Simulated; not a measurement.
This MgZn3O4 structure is the end of a relaxation. The cell was found from a structure generator's guess, not taken from experiment.

Level of theory: DFT PBE, scalar-relativistic, plane waves, PAW. Cutoff 420 eV, Γ-centred mesh, Gaussian smearing, no spin polarisation.

```cif
data_structure
_symmetry_space_group_name_H-M 'P 1'
_symmetry_Int_Tables_number 1
_cell_length_a 4.3133
_cell_length_b 4.3133
_cell_length_c 4.3133
_cell_angle_alpha 90.000
_cell_angle_beta 90.000
_cell_angle_gamma 90.000
_cell_volume 80.25
loop_
_atom_site_label
_atom_site_type_symbol
_atom_site_fract_x
_atom_site_fract_y
_atom_site_fract_z
_atom_site_occupancy
Mg1 Mg 0.00000 0.00000 0.00000 1
Zn1 Zn 0.50000 0.00000 0.50000 1
Zn2 Zn 0.50000 0.50000 0.00000 1
Zn3 Zn 0.00000 0.50000 0.50000 1
O1 O 0.00000 0.50000 0.00000 1
O2 O 0.50000 0.50000 0.50000 1
O3 O 0.00000 0.00000 0.50000 1
O4 O 0.50000 0.00000 0.00000 1
```

Formation energies are uncorrected and refer to the elements' standard structures at the same level (O₂ as a molecule).

Question: What space group does it have?

Answer: Pm-3m (No. 221), with Mg and Zn ordered on rock salt sites. Conventional cell: a = 4.313 Å. Mg has 6 O at 2.16 Å; Zn is surrounded by 6 O at 2.16 Å; around O on a site of symmetry 4/mmm lie 2 Mg at 2.16 Å and 4 Zn at 2.16 Å; O on a site of symmetry m-3m is surrounded by 6 Zn at 2.16 Å.

Question: How far does it lie from the elements in energy?

Answer: −1.630 eV/atom.

Question: Is it a metal?

Answer: No, the gap on the 6×6×6 mesh is 1.04 eV.

The last run used a 6×6×6 mesh for its 8-atom cell and Gaussian smearing of 0.02 eV. Kohn–Sham gaps at this level usually fall short of measured ones. Symmetry constrained the relaxation, so the result can be a saddle point. Another cell of MgZn3O4 relaxed alike, in P-43m, lies 88 meV/atom lower, so this cell isn't the stable form at this level.

Wall-clock times with 8 atoms in the input, where recorded: PBE single point, 1.6 s; PBE cell relaxation (3 runs), 5 to 15 s each. They ran on one thread of Intel Xeon 6975P-C (Granite Rapids). Launch command: `dft run input.yaml --threads 1 --pin off --max-ram 2560MiB --backend cpu --events-out ev --progress --plain --runs-dir out`. This isn't a like-for-like benchmark. The hosts were shared, so the times are rough. The program was a development build.
